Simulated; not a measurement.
# armchair graphene nanoribbon (N = 6, H edges): bands under strain, part 2 of 3

Wanted: the relaxed geometry and the bands of the armchair graphene nanoribbon (N = 6, H edges).

DFT PBE, plane waves, PAW; relaxation of a wire's period (the session's first sound run).

So far. Step 2 (Relaxation of atoms and period): The cell's length comes to 4.312 Å with spin left out.

## 3. The perfect wire

This step: DFT PBE, plane waves, PAW; bands of a perfect wire.

At the relaxed period the bands are computed along the axis; those that cross an energy going forward count the channels that a perfect wire would open there.

File input.yaml:

```yaml
crystal:
  lattice:
    - [15.002, 0.0, 0.0]
    - [0.0, 7.0, 0.0]
    - [0.0, 0.0, 4.3118180456]
  atoms:
    - { symbol: C, position: [0.29686514, 0.5, 0.007077217] }
    - { symbol: C, position: [0.458616974, 0.5, 0.000435014] }
    - { symbol: C, position: [0.623195473, 0.5, 0.998311299] }
    - { symbol: C, position: [0.29686514, 0.5, 0.326256117] }
    - { symbol: C, position: [0.458616974, 0.5, 0.332898319] }
    - { symbol: C, position: [0.623195473, 0.5, 0.335022034] }
    - { symbol: H, position: [0.767085743, 0.5, 0.388178093] }
    - { symbol: H, position: [0.232914257, 0.5, 0.44515524] }
    - { symbol: C, position: [0.376804527, 0.5, 0.498311299] }
    - { symbol: C, position: [0.541383026, 0.5, 0.500435014] }
    - { symbol: C, position: [0.70313486, 0.5, 0.507077217] }
    - { symbol: C, position: [0.376804527, 0.5, 0.835022034] }
    - { symbol: C, position: [0.541383026, 0.5, 0.832898319] }
    - { symbol: C, position: [0.70313486, 0.5, 0.826256117] }
    - { symbol: H, position: [0.232914257, 0.5, 0.888178093] }
    - { symbol: H, position: [0.767085743, 0.5, 0.94515524] }
kpoints:
  mp_grid: { grid: [1, 1, 19] }
  band_path: { path: ["Γ", Z], npoints: 90 }
scf:
  occupations: { method: fermi_dirac, width: 0.05 }
hamiltonian:
  xc: pbe
output:
  dos: { e_range: [-5, 4] }
  write_potential: true
  write_density: true
  volumetric_format: npy
```

The run is started by

```
> dft run input.yaml --threads 4 --pin off --max-ram 16384MiB --backend cpu --events-out ev --progress --plain --runs-dir out
```

Numbers of over 12 decimals in the logs are rounded to 6 here.

What it wrote:

```text
[...]
Crystal: 16 atoms, lattice volume = 452.801 Å³
Basis set: ecut = 420 eV, 8831 PW (Γ)
Bands: 42, of which v1, the nominal top of the filled ones, is band 26 counted from 1 (25 counted from 0)
Symmetry: 8 space group operations
[...]
k-points: 10 of 19
[...]
SCF iter   1: F=—  HF=-3074.581015 eV  |F-HF|=—  |Δ(HF+E_count)|=         —  Δρ=2.49e-3  dr2=1.05e-1  ethr=1.77e-3  ⟨swp⟩=9.6  Hψ=2494  notcnv=0  defer=55
[...]
SCF iter   7: F=-3074.557999 eV  HF=-3074.557999 eV  |F-HF|=7.10e-8  |Δ(HF+E_count)|=   4.42e-7  Δρ=4.35e-6  dr2=4.81e-8  ethr=1.92e-10  ⟨swp⟩=19.9  Hψ=2810  notcnv=0
SCF 1 converged in 7 iterations: F = -3074.557999 eV  dr2 = 4.81e-8
[...]
NSCF: frozen V_eff on 91 k-points
WARN: The output density's exchange-correlation potential varies sharply where the density is thin. Do not read a vacuum level from v_tot or v_xc, or from such a field of the output density. On a cell that repeats whose density bears no net charge and no dipole along the vacuum's axis use v_es (v_loc + v_h of the components); under efield.dipole_correction with no amplitude use v_es + v_field, which holds any externa [...]
SCF converged after 7 iterations
Free energy (F): -3074.557999 eV
[...]
Internal energy: -3074.557997 eV  (E = F + TS)
E sigma→0 (E₀):  -3074.557998 eV
Entropy (-TS):   -0.000002 eV (-0.000 meV/atom)
Fermi energy:    -1.155973 eV
[...]
--- Band table (eV; the first three rows and the last of 10) ---
  k-point 0: bands = [... 22 lower, -4.5049, -3.0502, -2.7491, -1.7122, -0.5997, 0.4168, 0.5620, 1.5529, ... 12 higher]
  k-point 1: bands = [... 22 lower, -4.5405, -3.1584, -2.7593, -1.9019, -0.4105, 0.5427, 0.5533, 1.5743, ... 12 higher]
  k-point 2: bands = [... 22 lower, -4.6433, -3.4419, -2.7925, -2.2909, -0.0220, 0.5302, 0.8820, 1.6384, ... 12 higher]
  k-point 9: bands = [... 22 lower, -5.5316, -5.2159, -3.9677, -3.7713, 1.0264, 1.2547, 3.0836, 3.2709, ... 12 higher]
```

The job ended after 17 s (4 threads of Arm Neoverse V2, shared host; peak memory 1.2 GiB).

The column dr2 measures how far the density is from self-consistency, as an energy; F and HF (Harris–Foulkes) agree once it is small.

This step gave:

```yaml
band_gap: 1.112 eV
```

The electronic bands at the labelled points (eV, zero at the Fermi level):

| point | band 23 | band 24 | band 25 | band 26 | band 27 | band 28 | band 29 | band 30 |
| --- | --- | --- | --- | --- | --- | --- | --- | --- |
| Γ | -3.35 | -1.89 | -1.59 | -0.56 | 0.56 | 1.57 | 1.72 | 2.71 |
| halfway | -3.58 | -3.43 | -2.35 | -1.87 | 1.67 | 2.36 | 3.19 | 3.52 |
| Z | -4.22 | -4.22 | -2.71 | -2.71 | 2.29 | 2.29 | 4.45 | 4.45 |

The gap is 1.11 eV, with spin left out.

The path shows a direct gap of 1.11 eV (valence top at Γ, conduction bottom at Γ).

## 4. Strain along the wire, period over the relaxed period 0.96, k-mesh 1×1×15

This step: DFT PBE, plane waves, PAW; relaxation at a fixed period.

The period is set to 0.96 times the relaxed one and the atoms relax within it: strain changes bond lengths and angles, which shifts the bands against each other. Against the first PBE run of this kind, the mesh along the wire has 15 points against 19.

The cell differs from the one that the last finished run ended in (c 4.312 → 4.139 Å).

input.yaml: that of step 3 with these lines changed.

```diff
@@ -4,3 +4,3 @@
     - [0.0, 7.0, 0.0]
-    - [0.0, 0.0, 4.3118180456]
+    - [0.0, 0.0, 4.1393453238]
   atoms:
@@ -23,3 +23,3 @@
 kpoints:
-  mp_grid: { grid: [1, 1, 19] }
+  mp_grid: { grid: [1, 1, 15] }
   band_path: { path: ["Γ", Z], npoints: 90 }
@@ -29,6 +29,6 @@
   xc: pbe
+relax:
+  max_steps: 40
+  f_tol: 0.02
 output:
-  dos: { e_range: [-5, 4] }
-  write_potential: true
-  write_density: true
-  volumetric_format: npy
+  stress: true
```

What it wrote:

```text
Warning: output.stress: scf.convergence.dr2_threshold = 1e-7 eV (the SCF's general default) is looser than the 1.6e-9 eV advised for a printed stress (1e-10 eV for each atom of the cell: 16). What an SCF threshold leaves in a stress goes as its square root, and in the free energy as the threshold itself, and one threshold admits the most on a small cell: [figures from the program's tests cut] Every solve of this run  [...]
[...]
Crystal: 16 atoms, lattice volume = 434.689 Å³
Basis set: ecut = 420 eV, 8465 PW (Γ), exchange–correlation on 216×96×60 points (8 copies of the dense FFT grid, shifted against one another)
Bands: 42, of which v1, the nominal top of the filled ones, is band 26 counted from 1 (25 counted from 0)
Symmetry: 8 space group operations
[...]
k-points: 8 of 15
[...]
SCF iter   1: F=—  HF=-3073.937605 eV  |F-HF|=—  |Δ(HF+E_count)|=         —  Δρ=2.57e-3  dr2=9.39e-2  ethr=1.77e-3  ⟨swp⟩=10.0  Hψ=2067  notcnv=0  defer=44
[...]
SCF iter   6: F=-3073.920011 eV  HF=-3073.920011 eV  |F-HF|=4.44e-7  |Δ(HF+E_count)|=   2.32e-5  Δρ=2.40e-5  dr2=1.55e-6  ethr=1.92e-8  ⟨swp⟩=4.6  Hψ=994  notcnv=0
SCF 1 converged in 6 iterations: F = -3073.920011 eV  dr2 = 1.55e-6
[...]
relax step   1: F+E_penalty+E_count = -3073.92001139 eV  Δ(F+E_penalty+E_count) = +0.000e0 eV  max|allowed force component| = 1.707e0 eV/Å  Δτ_max = 0.0000 Å  (6 SCF iters, dr2 threshold 1.00e-5 eV, accepted)
[...]
SCF iter   5: F=-3074.030070 eV  HF=-3074.030072 eV  |F-HF|=1.61e-6  |Δ(HF+E_count)|=   1.47e-5  Δρ=6.50e-5  dr2=1.12e-5  ethr=1.92e-7  ⟨swp⟩=3.0  Hψ=1168  notcnv=0
SCF 2 converged in 5 iterations: F = -3074.030070 eV  dr2 = 1.12e-5
[...]
relax step   2: F+E_penalty+E_count = -3074.03007022 eV  Δ(F+E_penalty+E_count) = -1.101e-1 eV  max|allowed force component| = 4.268e-1 eV/Å  Δτ_max = 0.0383 Å  (5 SCF iters, dr2 threshold 1.00e-4 eV, accepted)
SCF iter   1: F=—  HF=-3074.044461 eV  |F-HF|=—  |Δ(HF+E_count)|=         —  Δρ=1.76e-3  dr2=7.75e-3  ethr=1.91e-4  ⟨swp⟩=3.9  Hψ=775  notcnv=0  defer=72
[...]
SCF iter   5: F=-3074.042729 eV  HF=-3074.042729 eV  |F-HF|=7.14e-7  |Δ(HF+E_count)|=   4.35e-6  Δρ=2.17e-5  dr2=1.95e-6  ethr=2.19e-8  ⟨swp⟩=5.0  Hψ=1011  notcnv=0
SCF 3 converged in 5 iterations: F = -3074.042729 eV  dr2 = 1.95e-6
[...]
relax step   3: F+E_penalty+E_count = -3074.04272857 eV  Δ(F+E_penalty+E_count) = -1.266e-2 eV  max|allowed force component| = 9.520e-2 eV/Å  Δτ_max = 0.0151 Å  (5 SCF iters, dr2 threshold 1.14e-5 eV, accepted)
[...]
relax step   4: F+E_penalty+E_count = -3074.04309212 eV  Δ(F+E_penalty+E_count) = -3.636e-4 eV  max|allowed force component| = 4.340e-3 eV/Å  Δτ_max = 0.0023 Å  (4 SCF iters, dr2 threshold 5.66e-7 eV, accepted)
[...]
SCF iter   3: F=-3074.043092 eV  HF=-3074.043092 eV  |F-HF|=3.71e-9  |Δ(HF+E_count)|=   4.26e-9  Δρ=3.32e-6  dr2=2.68e-8  ethr=1.92e-10  ⟨swp⟩=4.8  Hψ=967  notcnv=0
SCF 5 converged in 3 iterations: F = -3074.043092 eV  dr2 = 2.68e-8
relax step   5: F+E_penalty+E_count = -3074.04309225 eV  Δ(F+E_penalty+E_count) = -1.321e-7 eV  max|allowed force component| = 4.220e-3 eV/Å  Δτ_max = 0.0000 Å  (3 SCF iters, accepted)
[...]
the band table was solved once a step of the walk had ended and its energy, with any forces and stress, was formed, with the checks that follow a solve (2585 applications of the Hamiltonian). They found nothing against the state; the energy, forces and stress were not computed again (output.eigenvalues in the input reference)
[...]
SCF converged after 3 iterations
Free energy (F): -3074.043092 eV
[...]
Internal energy: -3074.043021 eV  (E = F + TS)
E sigma→0 (E₀):  -3074.043057 eV
Entropy (-TS):   -0.000071 eV (-0.004 meV/atom)
Fermi energy:    -0.871638 eV
[...]
--- Forces (eV/Å), atoms counted from 1 ---
  atom   1  C      0.00317151     0.00000000     0.00201292
  atom   2  C      0.00023955    -0.00000000    -0.00186037
  atom   3  C     -0.00172555    -0.00000000    -0.00140324
  atom   4  C      0.00317151    -0.00000000    -0.00201292
  atom   5  C      0.00023955    -0.00000000     0.00186037
  atom   6  C     -0.00172555     0.00000000     0.00140324
  atom   7  H      0.00422007     0.00000000    -0.00131645
  atom   8  H     -0.00422007    -0.00000000     0.00131645
  atom   9  C      0.00172555    -0.00000000    -0.00140324
  atom  10  C     -0.00023955     0.00000000    -0.00186037
  atom  11  C     -0.00317151     0.00000000     0.00201292
  atom  12  C      0.00172555     0.00000000     0.00140324
  atom  13  C     -0.00023955    -0.00000000     0.00186037
  atom  14  C     -0.00317151    -0.00000000    -0.00201292
  atom  15  H     -0.00422007     0.00000000    -0.00131645
  atom  16  H      0.00422007    -0.00000000     0.00131645
  max |Σ_I F_I| component: 2.60e-18 eV/Å
--- Stress (GPa, compression-positive) ---
        0.007068       0.000000      -0.000000
        0.000000       0.107260       0.000000
       -0.000000       0.000000       9.406424
  P = ⅓ Tr σ = 3.1736 GPa (31.736 kbar)
--- Band table (eV; the first three rows and the last of 8) ---
  k-point 0: bands = [... 22 lower, -4.3720, -2.7850, -2.5627, -1.2398, -0.5035, 0.7063, 0.9971, 1.6197, ... 12 higher]
  k-point 1: bands = [... 22 lower, -4.3992, -2.8031, -2.7591, -1.6176, -0.1362, 0.9345, 0.9662, 1.6570, ... 12 higher]
  k-point 2: bands = [... 22 lower, -4.5112, -3.2552, -2.8335, -2.2192, 0.4368, 0.8833, 1.5040, 1.7695, ... 12 higher]
  k-point 7: bands = [... 22 lower, -5.5263, -5.0862, -3.9771, -3.7091, 1.1412, 1.4435, 3.2575, 3.4393, ... 12 higher]
--- Relaxed structure (5 steps of the walk, 5 accepted, 0 SCFs on fresh bases) ---
  F+E_penalty+E_count = -3074.04309225 eV   max|allowed force component| = 4.220e-3 eV/Å
  atoms:
    - { symbol: C, position: [0.294688, 0.5, 0.00313336] }
    - { symbol: C, position: [0.458329, 0.5, -0.00118763] }
    - { symbol: C, position: [0.624055, 0.5, 0.996888] }
    - { symbol: C, position: [0.294688, 0.5, 0.330200] }
    - { symbol: C, position: [0.458329, 0.5, 0.334521] }
    - { symbol: C, position: [0.624055, 0.5, 0.336445] }
    - { symbol: H, position: [0.768502, 0.5, 0.376371] }
    - { symbol: H, position: [0.231498, 0.5, 0.456963] }
    - { symbol: C, position: [0.375945, 0.5, 0.496888] }
    - { symbol: C, position: [0.541671, 0.5, 0.498812] }
    - { symbol: C, position: [0.705312, 0.5, 0.503133] }
    - { symbol: C, position: [0.375945, 0.5, 0.836445] }
    - { symbol: C, position: [0.541671, 0.5, 0.834521] }
    - { symbol: C, position: [0.705312, 0.5, 0.830200] }
    - { symbol: H, position: [0.231498, 0.5, 0.876371] }
    - { symbol: H, position: [0.768502, 0.5, 0.956963] }
```

Run time: 21 s. Hardware: 4 threads; peak memory 1.2 GiB; 78 s of CPU time.

Step by step:

| step | energy less that of the first step (eV) | largest force component (eV/Å) |
| --- | --- | --- |
| 1 | 0.0000 | 1.7067 |
| 2 | -0.1101 | 0.4268 |
| 3 | -0.1227 | 0.0952 |
| 4 | -0.1231 | 0.0043 |
| 5 | -0.1231 | 0.0042 |

The run keeps the 8 symmetry operations that it works with, so distortions that break them were not tested.

The atoms that moved most (Å):

| atom | dx | dy | dz | length |
| --- | --- | --- | --- | --- |
| H16 | 0.021 | 0.000 | 0.049 | 0.053 |
| H8 | -0.021 | 0.000 | 0.049 | 0.053 |
| H7 | 0.021 | 0.000 | -0.049 | 0.053 |
| H15 | -0.021 | 0.000 | -0.049 | 0.053 |
| C1 | -0.033 | 0.000 | -0.016 | 0.037 |
| C11 | 0.033 | 0.000 | -0.016 | 0.037 |
| C4 | -0.033 | 0.000 | 0.016 | 0.037 |
| C14 | 0.033 | 0.000 | 0.016 | 0.037 |

The relaxed structure:

```xyz
16
Lattice="15.0020 0.0000 0.0000 0.0000 7.0000 0.0000 0.0000 0.0000 4.1393" Properties=species:S:1:pos:R:3
C     4.4209    3.5000    0.0130
C     6.8758    3.5000   -0.0049
C     9.3621    3.5000    4.1265
C     4.4209    3.5000    1.3668
C     6.8758    3.5000    1.3847
C     9.3621    3.5000    1.3927
H    11.5291    3.5000    1.5579
H     3.4729    3.5000    1.8915
C     5.6399    3.5000    2.0568
C     8.1262    3.5000    2.0648
C    10.5811    3.5000    2.0826
C     5.6399    3.5000    3.4623
C     8.1262    3.5000    3.4544
C    10.5811    3.5000    3.4365
H     3.4729    3.5000    3.6276
H    11.5291    3.5000    3.9612
```

This step gave:

```
band gap : 0.7363 eV
```

The electronic bands at the labelled points (eV, zero at the Fermi level):

| point | band 23 | band 24 | band 25 | band 26 | band 27 | band 28 | band 29 | band 30 |
| --- | --- | --- | --- | --- | --- | --- | --- | --- |
| Γ | -3.50 | -1.91 | -1.69 | -0.37 | 0.37 | 1.58 | 1.87 | 2.49 |
| halfway | -3.90 | -3.46 | -2.42 | -2.13 | 1.63 | 2.32 | 3.02 | 3.60 |
| Z | -4.44 | -4.44 | -2.97 | -2.97 | 2.16 | 2.16 | 4.41 | 4.41 |

The gap is 0.736 eV, against 1.11 eV under PBE at the relaxed period.

## 5. Strain along the wire, period over the relaxed period 0.98, k-mesh 1×1×15

The period is set to 0.98 times the relaxed one and the atoms relax within it: strain changes bond lengths and angles, which shifts the bands against each other. Against the first PBE run of this kind, the mesh along the wire has 15 points against 19.

The cell differs from the one that the last finished run ended in (c 4.139 → 4.226 Å).

input.yaml: that of step 4 with these lines changed.

```diff
@@ -4,3 +4,3 @@
     - [0.0, 7.0, 0.0]
-    - [0.0, 0.0, 4.1393453238]
+    - [0.0, 0.0, 4.2255816847]
   atoms:
```

What it wrote:

```text
[...]
Crystal: 16 atoms, lattice volume = 443.745 Å³
Basis set: ecut = 420 eV, 8679 PW (Γ), exchange–correlation on 216×96×60 points (8 copies of the dense FFT grid, shifted against one another)
Bands: 42, of which v1, the nominal top of the filled ones, is band 26 counted from 1 (25 counted from 0)
Symmetry: 8 space group operations
[...]
- { symbol: H, position: [0.232267, 0.5, 0.451279] }
    - { symbol: C, position: [0.376412, 0.5, 0.497707] }
    - { symbol: C, position: [0.541518, 0.5, 0.499742] }
    - { symbol: C, position: [0.704182, 0.5, 0.505108] }
    - { symbol: C, position: [0.376412, 0.5, 0.835626] }
    - { symbol: C, position: [0.541518, 0.5, 0.833591] }
    - { symbol: C, position: [0.704182, 0.5, 0.828225] }
    - { symbol: H, position: [0.232267, 0.5, 0.882055] }
    - { symbol: H, position: [0.767733, 0.5, 0.951279] }
[key lines of the parts left out:]
SCF converged after 4 iterations
Free energy (F): -3074.432971 eV
Fermi energy:    -1.018069 eV
P = ⅓ Tr σ = 1.5283 GPa (15.283 kbar)
```

Wall time 19 s (4 threads); peak memory 1.2 GiB.

Relaxation path:

| step | energy less that of the first step (eV) | largest force component (eV/Å) |
| --- | --- | --- |
| 1 | 0.0000 | 0.7612 |
| 2 | -0.0255 | 0.2076 |
| 3 | -0.0284 | 0.0426 |
| 4 | -0.0284 | 0.0010 |

The run keeps the 8 symmetry operations that it works with, so distortions that break them were not tested.

The atoms that moved most (Å):

| atom | dx | dy | dz | length |
| --- | --- | --- | --- | --- |
| H8 | -0.010 | 0.000 | 0.026 | 0.028 |
| H16 | 0.010 | 0.000 | 0.026 | 0.028 |
| H7 | 0.010 | 0.000 | -0.026 | 0.028 |
| H15 | -0.010 | 0.000 | -0.026 | 0.028 |
| C11 | 0.016 | 0.000 | -0.008 | 0.018 |
| C1 | -0.016 | 0.000 | -0.008 | 0.018 |
| C14 | 0.016 | 0.000 | 0.008 | 0.018 |
| C4 | -0.016 | 0.000 | 0.008 | 0.018 |

The relaxed structure:

```cif
data_structure
_symmetry_space_group_name_H-M 'P 1'
_symmetry_Int_Tables_number 1
_cell_length_a 15.0020
_cell_length_b 7.0000
_cell_length_c 4.2256
_cell_angle_alpha 90.000
_cell_angle_beta 90.000
_cell_angle_gamma 90.000
_cell_volume 443.75
loop_
_atom_site_label
_atom_site_type_symbol
_atom_site_fract_x
_atom_site_fract_y
_atom_site_fract_z
_atom_site_occupancy
C1 C 0.29582 0.50000 0.00511 1
C2 C 0.45848 0.50000 0.99974 1
C3 C 0.62359 0.50000 0.99771 1
C4 C 0.29582 0.50000 0.32823 1
C5 C 0.45848 0.50000 0.33359 1
C6 C 0.62359 0.50000 0.33563 1
H7 H 0.76773 0.50000 0.38205 1
H8 H 0.23227 0.50000 0.45128 1
C9 C 0.37641 0.50000 0.49771 1
C10 C 0.54152 0.50000 0.49974 1
C11 C 0.70418 0.50000 0.50511 1
C12 C 0.37641 0.50000 0.83563 1
C13 C 0.54152 0.50000 0.83359 1
C14 C 0.70418 0.50000 0.82823 1
H15 H 0.23227 0.50000 0.88205 1
H16 H 0.76773 0.50000 0.95128 1
```

The gap is 0.932 eV, against 1.11 eV under PBE at the relaxed period.

## 6. At a strained period, period over the relaxed period 1.02, k-mesh 1×1×14

The period is set to 1.02 times the relaxed one and the atoms relax within it: strain changes bond lengths and angles, which shifts the bands against each other. Against the first PBE run of this kind, the mesh along the wire has 14 points against 19.

The cell differs from the one that the last finished run ended in (c 4.226 → 4.398 Å).

input.yaml: that of step 5 with these lines changed.

```diff
@@ -4,3 +4,3 @@
     - [0.0, 7.0, 0.0]
-    - [0.0, 0.0, 4.2255816847]
+    - [0.0, 0.0, 4.3980544065]
   atoms:
@@ -23,3 +23,3 @@
 kpoints:
-  mp_grid: { grid: [1, 1, 15] }
+  mp_grid: { grid: [1, 1, 14] }
   band_path: { path: ["Γ", Z], npoints: 90 }
```

What it wrote:

```text
[...]
Crystal: 16 atoms, lattice volume = 461.857 Å³
Basis set: ecut = 420 eV, 9051 PW (Γ), exchange–correlation on 216×96×60 points (8 copies of the dense FFT grid, shifted against one another)
Bands: 42, of which v1, the nominal top of the filled ones, is band 26 counted from 1 (25 counted from 0)
Symmetry: 8 space group operations
[...]
- { symbol: C, position: [0.377129, 0.500000, 0.498705] }
    - { symbol: C, position: [0.541271, 0.500000, 0.500864] }
    - { symbol: C, position: [0.702168, 0.500000, 0.508978] }
    - { symbol: C, position: [0.377129, 0.500000, 0.834628] }
    - { symbol: C, position: [0.541271, 0.500000, 0.832470] }
    - { symbol: C, position: [0.702168, 0.500000, 0.824355] }
    - { symbol: H, position: [0.233406, 0.500000, 0.894692] }
    - { symbol: H, position: [0.766594, 0.500000, 0.938641] }
[key lines of the parts left out:]
SCF converged after 5 iterations
Free energy (F): -3074.443887 eV
Fermi energy:    -1.285601 eV
P = ⅓ Tr σ = -1.2922 GPa (-12.922 kbar)
```

The job ended after 20 s (4 threads; peak memory 1.3 GiB; 77 s of CPU time).

Step by step:

| step | energy less that of the first step (eV) | largest force component (eV/Å) |
| --- | --- | --- |
| 1 | 0.0000 | 0.5855 |
| 2 | -0.0217 | 0.1870 |
| 3 | -0.0240 | 0.0297 |
| 4 | -0.0241 | 0.0101 |

The run keeps the 8 symmetry operations that it works with, so distortions that break them were not tested.

The atoms that moved most (Å):

| atom | dx | dy | dz | length |
| --- | --- | --- | --- | --- |
| H15 | 0.007 | 0.000 | 0.029 | 0.030 |
| H7 | -0.007 | 0.000 | 0.029 | 0.030 |
| H16 | -0.007 | 0.000 | -0.029 | 0.030 |
| H8 | 0.007 | 0.000 | -0.029 | 0.030 |
| C14 | -0.014 | 0.000 | -0.008 | 0.017 |
| C4 | 0.014 | 0.000 | -0.008 | 0.017 |
| C11 | -0.014 | 0.000 | 0.008 | 0.017 |
| C1 | 0.014 | 0.000 | 0.008 | 0.017 |

The relaxed structure:

```xyz
16
Lattice="15.0020 0.0000 0.0000 0.0000 7.0000 0.0000 0.0000 0.0000 4.3981" Properties=species:S:1:pos:R:3
C     4.4681    3.5000    0.0395
C     6.8818    3.5000    0.0038
C     9.3443    3.5000    4.3924
C     4.4681    3.5000    1.4265
C     6.8818    3.5000    1.4622
C     9.3443    3.5000    1.4717
H    11.5004    3.5000    1.7359
H     3.5016    3.5000    1.9292
C     5.6577    3.5000    2.1933
C     8.1202    3.5000    2.2028
C    10.5339    3.5000    2.2385
C     5.6577    3.5000    3.6707
C     8.1202    3.5000    3.6612
C    10.5339    3.5000    3.6256
H     3.5016    3.5000    3.9349
H    11.5004    3.5000    4.1282
```

The gap is 1.29 eV, against 1.11 eV under PBE at the relaxed period.

(Continued in part 3 of 3.)

[Logs are printed without paths, hosts, clocks, repeated set-up lines and the standing remarks that a program may print on its own settings, such as how far it seeks lower states.]

[Hosts, paths, dates, database ids (printed as entryN), source tags and the programs' standing remarks are cut or masked in the printed files.]
